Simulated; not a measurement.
## Forms of Si3B: one energy to predict

All numbers below come from an electronic-structure code, DFT PBE, scalar-relativistic, plane waves, PAW. Settings: cutoff 420 eV, Γ-centred meshes spaced at most about 0.3 Å⁻¹, and about 0.25 Å⁻¹ or finer for metals (2π included), Gaussian smearing. No spin polarisation.

All energies are static (0 K, no zero-point motion). Rows are sorted by volume; energies count from the lowest form computed. Coordination counts Si atoms around B (those within 1.25 times the shortest such distance or 1.15 times the sum of covalent radii; the shortest distance is added where it is long for a bond; a slash parts the counts of unlike sites). The table shows 6 of 11 forms computed.

```csv
row,form,source,atoms,coordination,V (Å³/atom),gap on mesh (eV),ΔE (meV/atom)
1,"Cu3Au (L1_2) type, Pm-3m",invented,4,B 12 from 2.6 Å,12.3,0,797
2,"A15 type, Pm-3n",invented,8,B 12 from 2.6 Å,12.7,0,?
3,P-6m2,invented,4,B 6,13.2,0,358
4,P1,invented,8,B 4/5,14.8,0,232
5,Pmmn,invented,8,B 4,16.2,0,0
6,R-3m,invented,8,B 3,16.6,0,136
```

The cell of row 2:

```
Si B
1.0
     4.66211    0.00000    0.00000
     0.00000    4.66211    0.00000
     0.00000    0.00000    4.66211
Si B
6 2
Cartesian
  1.1655 0.0000 2.3311
  2.3311 3.4966 0.0000
  3.4966 0.0000 2.3311
  2.3311 1.1655 0.0000
  0.0000 2.3311 3.4966
  0.0000 2.3311 1.1655
  0.0000 0.0000 0.0000
  2.3311 2.3311 2.3311
```

**Question.** Estimate the missing energy, and say where the row ranks.

**Answer.** 0.90 eV/atom, which puts it above row 1, the highest in the table. Counting Si atoms around B, row 2 has B 12 from 2.6 Å and the lowest form (row 5) has B 4. Row 2 holds Si–Si chains (shortest 2.33 Å); the lowest form (row 5) holds Si–Si nets (shortest 2.38 Å).

An observed structure of this formula, if there is one, may be missing.

Cells relaxed within their symmetry can be saddle points. Some candidate types were left out of the draw beforehand, so a known form may be missing.
